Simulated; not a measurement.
# HfH2, settings compared

The command:

```bash
dft run input.yaml --threads 1 --pin off --max-ram 2560MiB --backend cpu --events-out ev --progress --plain --runs-dir out
```

Input:

```yaml
crystal:
  lattice:
    - [-1.823126, 1.823126, 2.305399]
    - [1.823126, -1.823126, 2.305399]
    - [1.823126, 1.823126, -2.305399]
  atoms:
    - { symbol: Hf, position: [0.0, 0.0, 0.0] }
    - { symbol: H, position: [0.75, 0.25, 0.5] }
    - { symbol: H, position: [0.25, 0.75, 0.5] }
  symmetry: { tolerance: 0.0003 }
kpoints:
  mp_grid: { grid: [7, 7, 7], shift: [0, 0, 0] }
magnetization:
  spin_polarized: false
scf:
  occupations: { method: cold, width: 0.1334 }
hamiltonian:
  pseudopotentials: { kind: paw }
  xc: pbe
basis:
  ecutwfc: 420
output:
  forces: true
  stress: true
  eigenvalues: true
relax:
  max_steps: 40
  cell: {}
```

Origin of the cell: a known structure type with other elements, at an estimated volume, so it need not be a known compound.

Output of this run (shortened):

```
Pseudopotentials: kind: paw
Pseudopotential: Hf, paw, valence charge 26, recommended cutoff 420 eV (normal), Hf.paw
Pseudopotential: H, paw, valence charge 1, recommended cutoff 420 eV (normal), H.paw
Functional definition: PBE
  exchange = pbe_x(kappa = kappa, mu = beta*pi^2/3)
  correlation = pbe_c(beta = beta)
Crystal: 3 atoms, lattice volume = 30.651 Å³
Basis set: ecut = 420 eV, 603 PW (Γ), exchange–correlation on 48×48×48 points (8 copies of the dense FFT grid, shifted against one another)
Bands: 18, of which v1, the nominal top of the filled ones, is band 14 counted from 1 (13 counted from 0)
Symmetry: 16 space group operations
Space group: I4/mmm (ITA 139), of the structure as read, at distance tolerance 9.4e-4 Å
k-points: 40 of 343
[… 4 lines left out …]
Initial density: superposition of atomic densities (neutral atoms: chi_scale 0, normalization atom), corrected by the library's trained network
Functional: x = pbe(κ = 0.804, μ = 0.219515), c = pbe(β = 0.066725)
SCF iter   1: F=—  HF=-15754.264675 eV  Δρ=2.27e-3  dr2=9.41e-4
SCF iter   2: F=—  HF=-15754.265234 eV  S|Δr|=    0.00e0  Δρ=1.39e-3  dr2=4.15e-4
SCF iter   3: F=—  HF=-15754.265467 eV  S|Δr|=    0.00e0  Δρ=4.08e-4  dr2=5.45e-5
SCF iter   4: F=—  HF=-15754.265399 eV  S|Δr|=    0.00e0  Δρ=2.11e-4  dr2=1.30e-5
SCF iter   5: F=—  HF=-15754.265404 eV  S|Δr|=    0.00e0  Δρ=6.85e-5  dr2=8.26e-7
SCF iter   6: F=-15754.265404 eV  HF=-15754.265404 eV  S|Δr|=    0.00e0  Δρ=2.20e-5  dr2=9.42e-8
relax step   1: F+E_penalty+E_count = -15754.265404 eV  Δ(F+E_penalty+E_count) = +0.000e0 eV  max|allowed force component| = 0.0 eV/Å  Δτ_max = 0.0000 Å  P = -16.670 GPa  Ω = 30.651 Å³  (6 SC […]
relax step   2: F+E_penalty+E_count = -15754.526270 eV  Δ(F+E_penalty+E_count) = -2.609e-1 eV  max|allowed force component| = 1.446e-19 eV/Å  Δτ_max = 0.0000 Å  P = -0.743 GPa  Ω = 26.429 Å³ […]
relax step   3: F+E_penalty+E_count = -15754.527158 eV  Δ(F+E_penalty+E_count) = -8.880e-4 eV  max|allowed force component| = 0.0 eV/Å  Δτ_max = 0.0000 Å  P = +0.189 GPa  Ω = 26.239 Å³  energ […]
relax step   4: F+E_penalty+E_count = -15754.527140 eV  Δ(F+E_penalty+E_count) = +1.838e-5 eV  max|allowed force component| = 1.446e-19 eV/Å  Δτ_max = 0.0000 Å  P = -0.014 GPa  Ω = 26.276 Å³ […]
relax step   5: F+E_penalty+E_count = -15754.523448 eV  Δ(F+E_penalty+E_count) = +3.691e-3 eV  max|allowed force component| = 2.891e-19 eV/Å  Δτ_max = 0.0000 Å  P = -0.064 GPa  Ω = 26.276 Å³  stress off target by 6.51e-2 GPa […]
relax step   6: F+E_penalty+E_count = -15754.523466 eV  Δ(F+E_penalty+E_count) = -1.824e-5 eV  max|allowed force component| = 6.144e-19 eV/Å  Δτ_max = 0.0000 Å  P = -0.001 GPa  Ω = 26.264 Å³ […]
relax step   7: F+E_penalty+E_count = -15754.523459 eV  Δ(F+E_penalty+E_count) = +7.596e-6 eV  max|allowed force component| = 4.337e-19 eV/Å  Δτ_max = 0.0000 Å  P = -0.002 GPa  Ω = 26.264 Å³  stress off target by 2.41e-3 GPa […]
SCF 7 converged in 5 iterations: F = -15754.523459 eV  dr2 = 8.30e-12
basis re-selected at this cell: Δ(F+E_penalty+E_count) = +7.596e-6 eV, ΔP = -0.000 GPa vs the last step (what re-selecting the basis moved, of the pressure what is left beyond the Pulay corre […]
SCF converged after 5 iterations
Stability not checked: this state was not tested for a lower state beside it, because cold or Methfessel-Paxton smearing, or corrected tetrahedra, fill the levels in a way that the test cannot read (fill_not_monotonic; […]
Free energy (F): -15754.523459 eV
Harris-Foulkes:  -15754.523459 eV  (|F-HF|=1.27e-11)
Internal energy: -15754.526490 eV  (E = F + TS)
E sigma→0 (E₀):  -15754.524469 eV
Entropy (-TS):   0.003032 eV (1.011 meV/atom)
Fermi energy:    18.271959 eV
--- Per-component energies (eV) ---
  E_band       = -2.204880
  E_kinetic    = 452.548852
  E_local      = -5340.727429  (includes V_loc(G=0)·N_el)
  E_nonlocal   = -1241.787565
  E_hartree    = 2497.256487
  E_xc         = -318.916713
  E_vxc        = -290.923468  (∫ρ·V_xc dr)
  E_paw        = -6927.662360  (= ΣΔE_a)
  E_vpaw       = 1424.174353  (= ΣTr[D̂ρ^β])
  E_aug_tail   = -0.002514  (compensation charges beyond the density's cutoff)
  E_ewald      = -4875.235247
  E_smearing   = 0.003032  (= −TS)
  Σ components = -15754.523459   (vs F -15754.523459, Δ=0.00e0)
--- Forces (eV/Å), atoms counted from 1 ---
  atom   1  Hf     0.000000     0.000000     0.000000
  atom   2  H      0.000000     0.000000     0.000000
  atom   3  H      0.000000     0.000000     0.000000
  max |Σ_I F_I| component: 6.51e-19 eV/Å
--- Stress (GPa, compression-positive) ---
       -0.001118       0.000000       0.000000
        0.000000      -0.001118       0.000000
       -0.000000      -0.000000      -0.002412
  P = ⅓ Tr σ = -0.0015 GPa (-0.015 kbar)
--- Relaxed structure (5 steps of the walk, 5 accepted, 2 SCFs on fresh bases) ---
  F+E_penalty+E_count = -15754.523459 eV   max|allowed force component| = 4.337e-19 eV/Å   (the final SCF, on the basis selected at the relaxed cell)
  cell:  # Å, volume = 26.2643 Å³
    - [-1.737409, 1.737409, 2.175217]
    - [1.737409, -1.737409, 2.175217]
    - [1.737409, 1.737409, -2.175217]
  atoms:
    - { symbol: Hf, position: [0.0, 0.0, 0.0] }
    - { symbol: H, position: [0.75, 0.250000, 0.5] }
    - { symbol: H, position: [0.250000, 0.75, 0.5] }
```

The same input was run again with these changes:

1. `scf.mixing.algorithm` default → anderson; `scf.mixing.beta` default → 0.1; `kpoints.mp_grid.grid` [7, 7, 7] → [5, 5, 5]
2. `kpoints.mp_grid.grid` [7, 7, 7] → [9, 9, 9]; `accuracy` default → medium
3. `basis.ecutrho_ratio` default → 1; `scf.max_iter` default → 100

```json
{"run": "base", "end": "converged", "SCF iterations": "38", "volume (Å³/atom)": "8.75", "max force component (eV/Å)": "0.000", "gap on mesh (eV)": "none", "moment (μB)": "–", "ΔE(σ→0) (meV/atom)": "0"}
{"run": "1", "end": "converged", "SCF iterations": "50", "volume (Å³/atom)": "8.76", "max force component (eV/Å)": "0.000", "gap on mesh (eV)": "none", "moment (μB)": "–", "ΔE(σ→0) (meV/atom)": "-0.01"}
{"run": "2", "end": "converged", "SCF iterations": "39", "volume (Å³/atom)": "8.75", "max force component (eV/Å)": "0.000", "gap on mesh (eV)": "none", "moment (μB)": "–", "ΔE(σ→0) (meV/atom)": "0.88"}
{"run": "3", "end": "relaxation steps ran out", "SCF iterations": "220", "volume (Å³/atom)": "–", "max force component (eV/Å)": "–", "gap on mesh (eV)": "–", "moment (μB)": "–", "ΔE(σ→0) (meV/atom)": "–"}
```

Energies are compared only where functional, datasets, charge and starting cell are the same.

Caveats of the base run: no moments, though an odd count or open d shells may carry them; no spin-orbit coupling, though heavy elements are present; the k mesh is coarse if the cell is a metal; the relaxation held the start's symmetry, so the end may be a saddle point.

Time of the base run: 5.9 s on 1 thread of Intel(R) Xeon(R) 6975P-C (Granite Rapids), with other jobs on the host, peak memory 0.38 GiB, from the program's own first density.
